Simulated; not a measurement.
The system is Cu2O.

```
Cu O
1.0
     0.00000    2.51141    2.51141
     2.51141    0.00000    2.51141
     2.51141    2.51141    0.00000
Cu O
2 1
Direct
  0.25000 0.25000 0.25000
  0.75000 0.75000 0.75000
  0.00000 0.00000 0.00000
```

The cell was built by a generator and needn't be a form met in nature.

```yaml
Program: an electronic-structure code
Task: relaxation of cell and atoms
Functional: PBE
Potentials_or_basis: all-electron LAPW, scalar-relativistic
Basis_error_allowed: 0.002 eV/atom
k_mesh: 7 × 7 × 7
Occupations: fermi-dirac, width 0.05 eV
Spin: no spin polarisation
```

At the start: volume 10.56 Å³/atom.

Q: How do energy, volume and symmetry change on relaxing?

A: Over 6 steps the energy falls by 34.8 meV/atom and the volume is 11.52 Å³/atom (+9.1 %); space group Fm-3m (No. 225, to 0.05 Å).

The path:
```csv
step,energy change (eV),largest force (eV/Å),volume (Å³)
1,0.0000,0.0000,31.68
2,-0.0706,0.0000,32.86
3,-0.1038,0.0000,34.30
4,-0.1045,0.0000,34.53
5,-0.1045,0.0000,34.55
6,-0.1045,0.0000,34.55
```

Final structure:
```yaml
crystal:
  lattice:
    - [0.00000, 2.58509, 2.58509]
    - [2.58509, 0.00000, 2.58509]
    - [2.58509, 2.58509, 0.00000]
  atoms:
    - { symbol: Cu, position: [0.25000, 0.25000, 0.25000] }
    - { symbol: Cu, position: [0.75000, 0.75000, 0.75000] }
    - { symbol: O, position: [0.00000, 0.00000, 0.00000] }
```

Caveat: the k mesh is thin for a metal, which can move the energy by tens of meV per atom; the run has no spin polarisation.

Timing: the PBE cell relaxation behind this (3 atoms in its input) took 15 s (wall time) on 2 threads of Arm Neoverse V1, with a peak memory of 0.32 GiB. The command was `dft run input.yaml --threads 2 --pin off --max-ram 6144MiB --backend cpu --events-out ev --progress --plain --runs-dir out`. The host was shared, so the time is rough. The program was a development build.
